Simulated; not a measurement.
Method: DFT PBE, scalar-relativistic, plane waves, PAW. All cells share a 420 eV cutoff and Γ-centred k meshes spaced at most about 0.3 Å⁻¹ (about 0.25 or finer for metals, 2π included). No spin polarisation.

Temperature and zero-point effects are left out.

Two relaxed structures of Ca3TeRu2:

A.

```yaml
crystal:
  lattice:
    - [6.22892, 0.00000, 0.00000]
    - [-3.11446, 5.39440, 0.00000]
    - [0.00000, 0.00000, 4.37265]
  atoms:
    - { symbol: Ca, position: [0.50000, 0.00000, 0.50000] }
    - { symbol: Ca, position: [0.00000, 0.50000, 0.50000] }
    - { symbol: Ca, position: [0.50000, 0.50000, 0.50000] }
    - { symbol: Te, position: [0.00000, 0.00000, 0.00000] }
    - { symbol: Ru, position: [0.33333, 0.66667, 0.00000] }
    - { symbol: Ru, position: [0.66667, 0.33333, 0.00000] }
```

B.

```yaml
crystal:
  lattice:
    - [4.49813, 0.00000, 0.00000]
    - [0.00000, 4.49813, 0.00000]
    - [0.00000, 0.00000, 10.43892]
  atoms:
    - { symbol: Ca, position: [0.50000, 0.50000, 0.80840] }
    - { symbol: Ca, position: [0.50000, 0.50000, 0.19160] }
    - { symbol: Ca, position: [0.00000, 0.00000, 0.50000] }
    - { symbol: Te, position: [0.50000, 0.50000, 0.50000] }
    - { symbol: Ru, position: [0.00000, 0.50000, 0.64447] }
    - { symbol: Ru, position: [0.50000, 0.00000, 0.35553] }
```

Question: Which form is favoured at zero pressure, and by what margin per atom?

Answer: B is lower, by 11 meV/atom. A has space group P6/mmm (No. 191), 24.5 Å³/atom and no gap on its mesh; B has space group P-4m2 (No. 115), 35.2 Å³/atom and no gap. Counting Ca or Ru atoms around Te (for each partner element, those within 1.25 times its shortest distance or 1.15 times the sum of covalent radii, where it is the nearest in units of that sum or under 1.3; the shortest distance is added where it is long for a bond), A has Te 18 from 3.6 Å and B has Te 10. The lower one is the more open, so pressure narrows the difference. Even the lower one lies +0.46 eV/atom against the reference forms of the elements (uncorrected), so neither is stable at this level. In A, around Ca lie 4 Ru at 2.83 Å, 4 Ca at 3.11 Å and 4 Te at 3.81 Å; Te has 6 Ru at 3.60 Å and 12 Ca at 3.81 Å; around Ru lie 6 Ca at 2.83 Å, 3 Te at 3.60 Å and 3 Ru at 3.60 Å. In B, Ca on a site of symmetry 2mm has 2 Ru at 2.83 Å and 1 Te at 3.22 Å; around Te lie 4 Ru at 2.71 Å and 6 Ca at 3.18–3.22 Å; Ru is surrounded by 2 Te at 2.71 Å and 4 Ca at 2.71–2.83 Å; 1 more site not described. Both come from invented guesses. The lowest form computed isn't among them: it has space group P-4m2 (No. 115), 24.2 Å³/atom and lies 0.45 eV/atom below the best shown.

For metals, differences of a few meV/atom aren't resolved. These runs have no spin–orbit coupling, which can matter for Te. Cells relaxed within their symmetry can be saddle points. Some types were kept out of the candidates beforehand, so the set may lack a known form.
